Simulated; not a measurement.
The cell was built from the rocksalt type and relaxed in the same program; it needn't be a known or the stable phase. The listed cell was then made from it by scaling, straining or moving an atom.

An input for LaBi: DFT, PBE, all-electron PAW with datasets made for the crystal, scalar-relativistic.

Command: `dft run input.yaml --threads 1 --pin off --max-ram 2048MiB --backend cpu --events-out ev --progress --plain --runs-dir out` The run took 8.1 s on 1 thread of Intel(R) Xeon(R) 6975P-C (Granite Rapids), with other jobs on the host, peak memory 0.57 GiB.

```yaml
crystal:
  lattice:
    - [0.0, 3.2623612557, 3.2623612557]
    - [3.2623612557, 0.0, 3.2623612557]
    - [3.2623612557, 3.2623612557, 0.0]
  atoms:
    - { symbol: La, position: [0.0, 0.0, 0.0] }
    - { symbol: Bi, position: [0.5, 0.5, 0.5] }
kpoints:
  mp_grid: { grid: [11, 11, 11] }
scf:
  occupations: { method: fermi_dirac, width: 0.05 }
hamiltonian:
  xc: pbe
  pseudopotentials: { kind: all_electron, datasets: crystal }
output:
  forces: true
  stress: true
  eigenvalues: true
  efg: { contact_densities: true }
```

The results part of the log:

```
SCF 1 converged in 9 iterations: F = -816816.269861 eV  dr2 = 1.28e-8
  Residual-converged pass: ⟨swp⟩=5.0  Hψ=3190  notcnv=0  max |occ|·‖R‖ = 5.3e-6 eV (tolerance 5.3e-6 eV)  dr2=1.31e-8  dr2_onsite=1.41e-8  max |Δocc| = 5.6e-9
  greatest PAW one-centre occupation: 0.985 electrons in one spin orbital (limit 2), on the Bi atom at site 1 (counted from 0), in its partial waves of l = 2
SCF converged after 9 iterations
Free energy (F): -816816.269861 eV
Harris-Foulkes:  -816816.269861 eV  (|F-HF|=1.41e-8)
Internal energy: -816816.267871 eV  (E = F + TS)
E sigma→0 (E₀):  -816816.268866 eV
Entropy (-TS):   -0.001990 eV (-0.995 meV/atom)
Past the cutoff: the bands carry plane waves up to 1.75 times it, of which those up to 1.5 times it add -0.000223 eV an atom, each by itself; the spheres take 0.000388 eV an atom off the energy for waves past 1.75 times it
By the cutoff:   a pressure is off by up to 0.006 GPa (1.2 times the spheres' own share and the shells' term, over an atom's volume, and 0.004 GPa: a bound that held against runs at twice the plane waves)
Past the cutoffs: a stress includes 0.0005 GPa for waves and charges beyond them, in addition to the slope of what the spheres take
In the spheres:  the bands' charges fall short by 1.9e-6 e at most (sound up to 1e-3)
Fermi energy:    14.023774 eV
--- Per-component energies (eV) ---
  The terms above E_closure are by the made datasets' own strengths, without shells solved beside the bands.
--- Forces (eV/Å), atoms counted from 1 ---
  atom   1  La    -0.00000000    -0.00000000    -0.00000000
  atom   2  Bi     0.00000000    -0.00000000     0.00000000
  max |Σ_I F_I| component: 6.77e-29 eV/Å
--- Stress (GPa, compression-positive) ---
        3.359574       0.000000      -0.000000
        0.000000       3.359574       0.000000
       -0.000000       0.000000       3.359574
  P = ⅓ Tr σ = 3.3596 GPa (33.596 kbar)
--- PAW observables at the nuclei: V_zz in 10²¹ V/m², potentials from the cell's mean, atoms counted from 1 ---
  atom   1  La V_zz =    +0.000000   η = 0.0000   by run symmetry: forbidden
            electrostatic potential = -9876.296878 V   contact ρ = 2246640.205967 e/Å³
  atom   2  Bi V_zz =    -0.000000   η = 0.0000   by run symmetry: forbidden
            electrostatic potential = -17832.419901 V   contact ρ = 17893491.245272 e/Å³
--- Band table (eV; the first three rows and the last of 56) ---
  k-point 0: bands = ["-18.6640", "-7.7256", "-7.7256", "-7.6712", "-7.6712", "-7.6712", "-2.3080", "-2.3080", "-2.3080", "3.4781", "14.2491", "14.2491", "14.2491", "15.2195", "15.2195"]
  k-point 1: bands = ["-18.6626", "-7.7272", "-7.7272", "-7.6712", "-7.6707", "-7.6707", "-2.3407", "-2.3048", "-2.3048", "3.5603", "13.6865", "13.9488", "13.9488", "15.2397", "15.3159"]
  k-point 2: bands = ["-18.6587", "-7.7315", "-7.7315", "-7.6711", "-7.6694", "-7.6694", "-2.4252", "-2.2961", "-2.2961", "3.7841", "12.7021", "13.3940", "13.3940", "15.2430", "15.5207"]
  k-point 55: bands = ["-18.6425", "-7.7363", "-7.7145", "-7.6687", "-7.6665", "-7.6589", "-2.4802", "-2.4795", "-2.3842", "4.1858", "12.0740", "12.4907", "12.6262", "15.4986", "15.7094"]
```
